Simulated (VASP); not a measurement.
TlBr: single point with PBE

Crystal: TlBr.

```
CELL_PARAMETERS angstrom
3.99491 0.00000 0.00000
0.00000 3.99491 0.00000
0.00000 0.00000 4.06482
ATOMIC_POSITIONS crystal
Tl 0.00000 0.00000 0.00000
Br 0.50000 0.50000 0.50000
```

The cell was built by a generator and needn't be a form met in nature.

The cell isn't the ideal one: uniaxial_z strain +1.8%.

| Property | Result |
| --- | --- |
| Program | VASP 6.6.1 |
| Task | single point |
| Functional | PBE |
| Potentials or basis | VASP PAW PBE potentials, release 64 (Tl_d, Br) |
| Cutoff | 520 eV |
| k mesh | 6 × 6 × 6 |
| Occupations | fermi-dirac, width 0.02 eV |
| Spin | no spin polarisation |
| Dipole correction | no |
| Further INCAR settings | ALGO = Fast; EDIFF = 1e-06; NBANDS = 17 |

| Quantity | Value |
| --- | --- |
| Pressure | 0.5 GPa |
| Band gap on the k mesh | 1.87 eV, indirect (least direct gap 1.92 eV) |

Stress tensor (GPa, compression positive):
```
0.65 0.00 0.00
0.00 0.65 0.00
0.00 0.00 0.23
```

Levels at points of the mesh, in eV from the valence-band top:
| k point | band 6 | band 7 | band 8 | band 9 | band 10 | band 11 | band 12 | band 13 | band 14 | band 15 |
| --- | --- | --- | --- | --- | --- | --- | --- | --- | --- | --- |
| (0.00, 0.00, 0.00) | -9.92 | -4.61 | -1.29 | -1.16 | -1.16 | 7.00 | 7.00 | 7.13 | 7.15 | 7.15 |
| (0.50, 0.00, 0.00) | -9.91 | -5.37 | -0.79 | -0.70 | -0.05 | 1.87 | 5.59 | 5.87 | 8.08 | 10.35 |
| (0.50, 0.50, 0.00) | -9.87 | -3.66 | -2.75 | -2.75 | -0.70 | 4.74 | 4.74 | 7.16 | 7.62 | 10.07 |
| (0.00, 0.00, 0.50) | -9.91 | -5.45 | -0.72 | -0.72 | 0.00 | 1.97 | 5.78 | 5.78 | 8.10 | 10.39 |
| (0.50, 0.00, 0.50) | -9.87 | -3.76 | -2.78 | -2.76 | -0.63 | 4.77 | 4.93 | 7.33 | 7.72 | 10.30 |
| (0.50, 0.50, 0.50) | -9.87 | -2.79 | -1.82 | -1.82 | -1.78 | 2.19 | 2.19 | 2.30 | 12.43 | 12.73 |

It took 36 s on 1 thread of AMD EPYC 7R13 Processor (Zen 3), on a shared host, peak memory 0.16 GiB.

Caveat: spin-orbit coupling is left out, which as a rule narrows the gap of such compounds by several tenths of an eV. A k mesh can miss the band edges.
